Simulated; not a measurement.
**Energy, volume and coordination in Si5W**

Computed with DFT PBE, scalar-relativistic, plane waves, PAW. All cells share a 420 eV cutoff and Γ-centred k meshes spaced at most about 0.3 Å⁻¹ (about 0.25 or finer for metals, 2π included). No spin polarisation.

All energies are static (0 K, no zero-point motion). Rows are sorted by volume; energies count from the lowest form computed. Coordination counts Si atoms around W (those within 1.25 times the shortest such distance or 1.15 times the sum of covalent radii, 1.27 where that leaves under three; a plus sign parts nearer from farther groups).

```
row    form    source  atoms  coordination  V (Å³/atom)  gap on mesh (eV)  ΔE (meV/atom)
  1   F-43m  invented      6          W 16         14.0                 0            363
  2   P-62m  invented      6          W 12         14.0                 0              0
  3  P6/mmm  invented      6        W 2+12         14.4                 0            142
  4  P6/mmm  invented      6        W 6+12         15.0                 0              ?
  5  I4/mmm  invented      6           W 6         19.8                 0            454
```

The cell of row 4:

```
CELL_PARAMETERS angstrom
4.70831 0.00000 0.00000
-2.35415 4.07751 0.00000
0.00000 0.00000 4.68756
ATOMIC_POSITIONS crystal
Si 0.33333 0.66667 0.00000
Si 0.66667 0.33333 0.00000
Si 0.50000 0.00000 0.50000
Si 0.50000 0.50000 0.50000
Si 0.00000 0.50000 0.50000
W 0.00000 0.00000 0.00000
```

Question: How far above the lowest form does the open row lie?

Answer: 0.51 eV/atom, which puts it above row 5, the highest in the table. Counting Si atoms around W, row 4 has W 6+12 and the lowest form (row 2) has W 12. Row 4 holds Si–Si nets (shortest 2.35 Å); in the lowest form (row 2) the shortest Si–Si distance is 2.59 Å, near bonding range too.

An observed structure of this formula, if there is one, may be missing.

These runs have no spin–orbit coupling, which can matter for W. Cells relaxed within their symmetry can be saddle points. Some candidate types were left out of the draw beforehand, so a known form may be missing.

Neither density nor coordination number orders these energies. Rows 1 and 2 have the same volume yet differ by 363 meV/atom, and row 4 is denser than row 5 but lies higher. What probably matters more is whether W–Si and Si–Si bonding can be satisfied together. In row 4 the Si–Si contacts of 2.35 Å are about as short as in elemental silicon, but the kagome net holds them at angles far from tetrahedral, so short contacts don't bring the energy of good sp³ bonds. The same net fixes the size of the cage around W. Shrinking it to strengthen Si 3p–W 5d overlap would compress Si–Si contacts that are already short. This suggests a poor size match, since such cages usually suit larger, more electropositive metals. The lowest form, with longer Si–Si contacts, apparently strikes a better compromise. Its place at the bottom of the table doesn't make it a stable compound: the relevant test is decomposition into WSi₂ and silicon, the phases expected at this composition, and no energy is given for that reaction.
